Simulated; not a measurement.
## Is this TeS2 stable against decomposition?

The calculation used DFT PBE, scalar-relativistic, plane waves, PAW. Settings: cutoff 420 eV, Γ-centred meshes spaced at most about 0.3 Å⁻¹, and about 0.25 Å⁻¹ or finer for metals (2π included), Gaussian smearing. No spin polarisation.

The zero of energy is the elements' standard structures at the same level; no fitted shifts are applied.

These are static total energies at zero pressure. These runs have no spin–orbit coupling, which can matter for Te. The reference forms of S and Te are held partly by dispersion forces, which this level lacks.

The only competitors are the elements: no database compound of this system was among the rivals.

The candidate was reached from: Ag2Te type (I4/mmm), changed on relaxing.

Space group Fm-3m (No. 225). a = 6.554 Å, b = 6.554 Å, c = 6.554 Å, α = 90.00°, β = 90.00°, γ = 90.00°
```
atom  site  symmetry       x       y       z
  Te    4a      m-3m  0.0000  0.0000  0.0000
   S    8c      -43m  0.2500  0.2500  0.7500
```

Question: Where does it stand against these competitors?

Answer: Not stable. Its formation energy is 0.405 eV/atom. The lowest competing mixture at this composition is this:

| phase | space group | source | share of atoms | ΔE_f (eV/atom) |
| --- | --- | --- | --- | --- |
| Te | - | element | 0.3333 | 0.000 |
| S | - | element | 0.6667 | -0.0011 |

The lowest database cell of S (-0.0011) lies slightly below the reference, hence the non-zero entry.

The mixture lies at -0.001 eV/atom, and the candidate lies 0.41 eV/atom above it. The candidate matches no cell in the subsets of the Crystallography Open Database and the Materials Project at hand. The margin is far too high for a likely synthesis. It has the fluorite type.
